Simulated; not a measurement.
**SnGeTe2: a single-point run**

The task is a single-point run on SnGeTe2. The structure is shown as the input types it. The cell is built on a prototype (ordering on rocksalt) and needn't be the phase found in nature.

Computed with an electronic-structure code (density functional or hybrid calculation with the settings of its input, plane waves (as first typed), unless a step's input says otherwise).

1 further run of the same task is left out (for a known fault of the program).

## Step 1: The structure to begin with

The structure is tetragonal, space group P4/mmm (No. 123). Conventional cell: a = 4.371 Å, b = 4.371 Å, c = 6.189 Å, α = 90.00°, β = 90.00°, γ = 90.00°. Around Ge (site symmetry 4/mmm) lie 6 Te at 3.09 Å. Te (site symmetry 4/mmm) has 4 Sn at 3.09 Å and 2 Ge at 3.09 Å as nearest neighbours. Sn (site symmetry 4/mmm) is surrounded by 6 Te at 3.09 Å. Around Te (site symmetry 4/mmm) lie 4 Ge at 3.09 Å and 2 Sn at 3.09 Å.

Coordinates:

```
CELL_PARAMETERS angstrom
4.37144 0.00000 0.00000
0.00000 4.37144 0.00000
0.00000 0.00000 6.18876
ATOMIC_POSITIONS crystal
Ge 0.00000 0.00000 0.00000
Te 0.00000 0.00000 0.50000
Sn 0.50000 0.50000 0.50000
Te 0.50000 0.50000 0.00000
```

## Step 2: The calculation

File input.yaml:

```yaml
crystal:
  lattice:
    - [4.3714398914, 0.0, 0.0]
    - [0.0, 4.3714398914, 0.0]
    - [0.0, 0.0, 6.1887558691]
  atoms:
    - { symbol: Ge, position: [0.0, 0.0, 0.0] }
    - { symbol: Te, position: [0.0, 0.0, 0.5] }
    - { symbol: Sn, position: [0.5, 0.5, 0.5] }
    - { symbol: Te, position: [0.5, 0.5, 0.0] }
kpoints:
  mp_grid: { grid: [4, 4, 4] }
hamiltonian:
  xc: pbe
scf:
  occupations: { method: fermi_dirac, width: 0.02 }
  n_extra_bands: 5
  max_iter: 82
output:
  forces: true
  stress: true
  eigenvalues: true
basis:
  ecutrho_ratio: 1
```

Run with:

```bash
$ dft run input.yaml --threads 4 --pin off --max-ram 3686MiB --backend cpu --events-out ev --progress --plain --runs-dir out
```

The log of the run:

```text
Warning: basis.ecutrho_ratio = 1 (ecutrho = 420 eV) is below the records' recommended 1680 eV
settings of this run that can trade accuracy for cost: basis.ecutrho_ratio < 4. Do not mix this run's numbers with those of runs without the same settings; the input reference describes each key
Warning: RAYON_NUM_THREADS=4 ignored (pool sized by the plan → 4); use --threads N
scf.n_extra_bands = 5 over 30 filled bands (N_el = 60.0): the run solves 35 bands
Engine: dft, aarch64-unknown-linux-gnu
Pseudopotentials: kind: paw
Pseudopotential: Ge, paw, valence charge 14, recommended cutoff 420 eV (normal), Ge.paw
Pseudopotential: Te, paw, valence charge 16, recommended cutoff 420 eV (normal), Te.paw
Pseudopotential: Sn, paw, valence charge 14, recommended cutoff 420 eV (normal), Sn.paw
Functional definition: PBE
  parameter kappa = 0.804
  parameter beta = 0.06672455060314922
  exchange = pbe_x(kappa = kappa, mu = beta*pi^2/3)
  correlation = pbe_c(beta = beta)
Crystal: 4 atoms, lattice volume = 118.264 Å³
Basis set: ecut = 420 eV, 2301 PW (Γ), exchange–correlation on 48×48×64 points (8 copies of the dense FFT grid, shifted against one another)
Bands: 35, of which v1, the nominal top of the filled ones, is band 30 counted from 1 (29 counted from 0)
Symmetry: 16 space group operations
Space group: P4/mmm (ITA 123), of the structure as read, at distance tolerance 4.9e-5 Å
k-points: 18 of 64
Non-local potential: Ge, projectors of the file, l = 0: 2, l = 1: 2, l = 2: 3, l = 3: 1
Non-local potential: Te, projectors of the file, l = 0: 2, l = 1: 2, l = 2: 2, l = 3: 2
Non-local potential: Sn, projectors of the file, l = 0: 2, l = 1: 2, l = 2: 2, l = 3: 2
PAW form: soft (Blöchl's): semilocal exchange-correlation on the pseudo side does not see the compensation charge
PAW one-centre angular grid: Ge, 590 points (default); XC on 64 Gauss nodes
PAW one-centre angular grid: Te, 590 points (default); XC on 64 Gauss nodes
PAW one-centre angular grid: Sn, 590 points (default); XC on 64 Gauss nodes
Initial density: superposition of atomic densities (neutral atoms: chi_scale 0, normalization atom), corrected by the library's trained network
Initial wavefunctions: pseudopotential atomic-orbital guess
Functional: x = pbe(κ = 0.804, μ = 0.2195149727645171), c = pbe(β = 0.06672455060314922)
SCF iter   1: F=—  HF=-24282.593305 eV  |F-HF|=—  |Δ(HF+E_count)|=         —  Δρ=2.08e-3  dr2=4.31e-3  ethr=1.77e-3  ⟨swp⟩=7.8  Hψ=2616  notcnv=0
preconditioner: auto → LDOS  [insulator: Δε(μ)=0.052 eV  Ē_g=7.798 eV  σ=0.020 eV  W_gap=0.56  n_scr=28 (ndim 8)  ℏωp=15.3 eV  f_vac=0.157  D(μ)=1.29/eV (n_scr^D=2)  ε∞_Penn≈4.8  β→1.0]
SCF iter   2: F=—  HF=-24282.592882 eV  |F-HF|=—  |Δ(HF+E_count)|=   4.23e-4  Δρ=1.47e-3  dr2=3.87e-3  ethr=7.18e-6  ⟨swp⟩=2.9  Hψ=1434  notcnv=0  defer=13
SCF iter   3: F=—  HF=-24282.590327 eV  |F-HF|=—  |Δ(HF+E_count)|=   2.55e-3  Δρ=2.07e-4  dr2=7.94e-5  ethr=6.45e-6  ⟨swp⟩=2.4  Hψ=1072  notcnv=0  defer=13
SCF iter   4: F=—  HF=-24282.590650 eV  |F-HF|=—  |Δ(HF+E_count)|=   3.23e-4  Δρ=1.03e-4  dr2=1.90e-5  ethr=1.32e-7  ⟨swp⟩=2.2  Hψ=982  notcnv=0  defer=13
SCF iter   5: F=—  HF=-24282.590642 eV  |F-HF|=—  |Δ(HF+E_count)|=   8.69e-6  Δρ=1.92e-5  dr2=4.46e-7  ethr=3.17e-8  ⟨swp⟩=2.1  Hψ=976  notcnv=0  defer=13
SCF iter   6: F=-24282.590642 eV  HF=-24282.590642 eV  |F-HF|=4.91e-8  |Δ(HF+E_count)|=   3.93e-7  Δρ=7.23e-6  dr2=6.11e-8  ethr=1.67e-10  ⟨swp⟩=8.7  Hψ=2927  notcnv=0
SCF 1 converged in 6 iterations: F = -24282.590642 eV  dr2 = 6.11e-8
SCF converged after 6 iterations
Free energy (F): -24282.590642 eV
Harris-Foulkes:  -24282.590642 eV  (|F-HF|=4.91e-8)
Internal energy: -24282.588744 eV  (E = F + TS)
E sigma→0 (E₀):  -24282.589693 eV
Entropy (-TS):   -0.001898 eV (-0.475 meV/atom)
Fermi energy:    9.427951 eV
--- Per-component energies (eV) ---
  E_band       = -762.779302
  E_kinetic    = 655.308460
  E_local      = -5709.443197  (includes V_loc(G=0)·N_el)
  E_nonlocal   = -239.764230
  E_hartree    = 3160.650337
  E_xc         = -706.772323
  E_vxc        = -368.379766  (∫ρ·V_xc dr)
  E_paw        = -15473.070490  (= ΣΔE_a)
  E_vpaw       = -1414.309596  (= ΣTr[D̂ρ^β])
  E_aug_tail   = -7.495179  (compensation charges beyond the density's cutoff)
  E_ewald      = -5962.002121
  E_smearing   = -0.001898  (= −TS)
  E_closure    = -0.000000  (closes the sum)
  Σ components = -24282.590642   (vs F -24282.590642, Δ=0.00e0)
--- Forces (eV/Å), atoms counted from 1 ---
  atom   1  Ge     0.00000000     0.00000000     0.00000000
  atom   2  Te     0.00000000    -0.00000000     0.00000000
  atom   3  Sn    -0.00000000    -0.00000000     0.00000000
  atom   4  Te     0.00000000     0.00000000     0.00000000
  max |Σ_I F_I| component: 3.68e-25 eV/Å
--- Stress (GPa, compression-positive) ---
       11.773226       0.000000       0.000000
        0.000000      11.773226       0.000000
        0.000000       0.000000      12.013460
  P = ⅓ Tr σ = 11.8533 GPa (118.533 kbar)
--- Band table (eV; the first three rows and the last of 18) ---
  k-point 0: bands = ["-27.7234", "-27.7204", "-27.6989", "-27.6986", "-27.6986", "-27.6590", "-27.6484", "-27.6484", "-27.6479", "-27.6334", "-16.2534", "-16.2491", "-16.2449", "-16.2449", "-16.2399", "-12.5080", "-12.4998", "-12.4950", "-12.4886", "-12.4886", "-3.5274", "-1.7979", "2.3224", "3.8062", "4.6268", "5.6936", "5.6936", "7.3823", "7.3823", "7.3991", "11.7647", "12.5797", "12.5987", "12.5987", "14.4012"]
  k-point 1: bands = ["-27.7234", "-27.7204", "-27.6989", "-27.6986", "-27.6986", "-27.6589", "-27.6484", "-27.6484", "-27.6479", "-27.6334", "-16.2534", "-16.2491", "-16.2449", "-16.2449", "-16.2399", "-12.5078", "-12.4998", "-12.4950", "-12.4887", "-12.4887", "-3.3407", "-2.1430", "2.2280", "3.8171", "5.0275", "5.8819", "5.8819", "7.0611", "7.0611", "8.5007", "10.6746", "11.9789", "12.7170", "12.7170", "13.6269"]
  k-point 2: bands = ["-27.7235", "-27.7205", "-27.6988", "-27.6986", "-27.6986", "-27.6588", "-27.6484", "-27.6484", "-27.6479", "-27.6335", "-16.2534", "-16.2491", "-16.2450", "-16.2450", "-16.2400", "-12.5077", "-12.4998", "-12.4950", "-12.4888", "-12.4888", "-2.8792", "-2.7512", "2.3608", "3.2077", "6.3075", "6.3075", "6.5130", "6.5130", "7.1339", "7.4811", "11.2998", "11.6938", "12.5160", "12.7357", "12.9715"]
  k-point 17: bands = ["-27.7215", "-27.7210", "-27.6988", "-27.6988", "-27.6981", "-27.6581", "-27.6486", "-27.6486", "-27.6485", "-27.6317", "-16.2516", "-16.2510", "-16.2453", "-16.2453", "-16.2385", "-12.5149", "-12.4971", "-12.4913", "-12.4913", "-12.4839", "-1.6955", "-1.6323", "1.1960", "1.9958", "4.4127", "4.4127", "4.7179", "4.7179", "8.4145", "8.8745", "9.8961", "10.4633", "14.3753", "14.3753", "14.3970"]
settings of this run that can trade accuracy for cost: basis.ecutrho_ratio < 4. Do not mix this run's numbers with those of runs without the same settings; the input reference describes each key
```

Wall time 2.3 s (4 threads of Arm Neoverse N1, shared host); peak memory 0.48 GiB.

## Step 3: A second look at the input

This run ends as converged, with warnings (cutoff below recommended). Its log warns: «basis.ecutrho_ratio = 1 (ecutrho = 420 eV) is below the records' recommended 1680 eV»

Look at the input: basis.ecutrho_ratio is 1. The density grid can't hold the products of the orbitals.

To check: delete basis.ecutrho_ratio (the default then holds).

## Step 4: A check with that setting changed

Besides the cure, the input differs in scf.max_iter, output requests.

Edit input.yaml of step 2 so:

```diff
@@ -17,3 +17,2 @@
   n_extra_bands: 5
-  max_iter: 82
 output:
@@ -22,3 +21,5 @@
   eigenvalues: true
-basis:
-  ecutrho_ratio: 1
+  write_density: true
+  write_potential: true
+  elf: true
+  volumetric_format: npy
```

Run with:

```bash
$ dft run input.yaml --threads 4 --pin off --max-ram 3686MiB --backend cpu --events-out ev --progress --plain --runs-dir out
```

Excerpt of the output:

```text
[...]
Basis set: ecut = 420 eV, 2301 PW (Γ), exchange–correlation on 60×60×90 points (8 copies of the dense FFT grid, shifted against one another)
[...]
k-points: 18 of 64
[...]
SCF iter   1: F=—  HF=-24279.719907 eV  |F-HF|=—  |Δ(HF+E_count)|=         —  Δρ=1.01e-3  dr2=2.31e-3  ethr=1.77e-3  ⟨swp⟩=7.1  Hψ=2601  notcnv=0
preconditioner: auto → Resta (q_TF=auto, 2.437 Å⁻¹)  ε∞=4.8  [insulator: Δε(μ)=0.058 eV  Ē_g=7.802 eV  σ=0.020 eV  W_gap=0.61  n_scr=28 (ndim 8)  ℏωp=15.3 eV  f_vac=0.008  D(μ)=1.27/eV (n_scr^D=2)  ε∞_Penn≈4.8]
SCF iter   2: F=—  HF=-24279.717501 eV  |F-HF|=—  |Δ(HF+E_count)|=   2.41e-3  Δρ=5.58e-4  dr2=6.21e-4  ethr=3.85e-6  ⟨swp⟩=2.2  Hψ=1357  notcnv=0  defer=3
[...]
SCF iter   6: F=—  HF=-24279.717542 eV  |F-HF|=—  |Δ(HF+E_count)|=   1.89e-7  Δρ=1.03e-5  dr2=1.11e-7  ethr=1.28e-9  ⟨swp⟩=2.0  Hψ=1159  notcnv=0  defer=3
SCF iter   7: F=-24279.717542 eV  HF=-24279.717542 eV  |F-HF|=1.01e-8  |Δ(HF+E_count)|=   1.89e-8  Δρ=3.18e-6  dr2=1.22e-8  ethr=1.67e-10  ⟨swp⟩=12.1  Hψ=4373  notcnv=0
[...]
SCF converged after 7 iterations
Free energy (F): -24279.717542 eV
[...]
E sigma→0 (E₀):  -24279.716599 eV
[...]
Fermi energy:    9.419187 eV
[...]
  P = ⅓ Tr σ = 0.6933 GPa (6.933 kbar)
[...]
```

Wall time 2.9 s (4 threads of Arm Neoverse N1, shared host); peak memory 0.48 GiB.

Density in a lattice plane of the grid's cell (edges 4.37 and 6.19 Å, at 0.000 of the third edge), which holds Ge and Te.

Ten even steps from '0' (0.02 e/Å³) to '9' (56.22 e/Å³):
```
3100000000000001
0000000000000000
0000000000000000
0000000000000000
0000000000000000
0000000000000000
0000000000000000
0000000000000000
2100000000000001
3200000000000002
2100000000000001
0000000000000000
0000000000000000
0000000000000000
0000000000000000
0000000000000000
0000000000000000
0000000000000000
3100000000000001
9400000000000004
```
Columns run along the first of these edges and rows up along the second, over one cell in 16 and 20 even steps from the bottom left corner. Atoms in the plane (fractional): Ge at (0.00, 0.00), Te at (0.00, 0.50).

ELF in the same plane.

Ten even steps from ' ' (0.01) to '@' (0.63):
```
  ..==****==::..  ..::==****==..
==++******--..      ..--******++
********==..          ..==******
##****==::..          ..::==****
%%##**==::..          ..::==**##
@@@@@@%%++--..      ..--++%%@@@@
%%%%%%@@@@**::      ::**@@@@%%%%
==++##%%@@%%==..  ..==%%@@%%##++
    ==##@@@@++..  ..++@@@@##==  
    ::##@@@@++::..::++@@@@##::  
    ==##@@@@++..  ..++@@@@##==  
==++##%%@@%%==..  ..==%%@@%%##++
%%%%%%@@@@**::      ::**@@@@%%%%
@@@@@@%%++--..      ..--++%%@@@@
%%##**==::..          ..::==**##
##****==::..          ..::==****
********==..          ..==******
==++******--..      ..--******++
  ..==****==::..  ..::==****==..
++  --****==::......::==****--  
```
Columns run along the first of these edges and rows up along the second, over one cell in 16 and 20 even steps from the bottom left corner. Atoms in the plane (fractional): Ge at (0.00, 0.00), Te at (0.00, 0.50).

Both are smooth fields of the valence electrons: close to the nuclei they are not physical.

Outside the cores ELF peaks at 0.64 on the Te–Ge line, 1.3 Å from Te; 0.64 on the Te–Sn line, 1.3 Å from Te; 0.63 beside Te, off the lines to its neighbours, 1.3 Å from Te.

```tsv
run	ending	energy change	pressure (GPa)	gap (eV)	force (eV/Å)	cycles	time
first try	converged	-718.3 meV/atom	11.9	0.04	0.00	6	2.3 s
second try	converged	0	0.7	0.05	0.00	7	2.9 s
```

## Step 5: Summary of results

| quantity | value |
| --- | --- |
| first try | converged, 6 SCF cycles |
| fault in the input | density grid too coarse |
| second try | converged, 7 SCF cycles |
| energy (zero set by the potentials) | -24279.7175 eV |
| pressure | 0.69 GPa |
| gap on the mesh | 0.05 eV |
| largest force | 0.000 eV/Å |

In words: Both runs converge, but the first lies -718.3 meV/atom from the second; on mending, the pressure goes from 11.9 to 0.7 GPa. The second, on usual settings, is the one to trust of the two, though its own convergence isn't tested here.
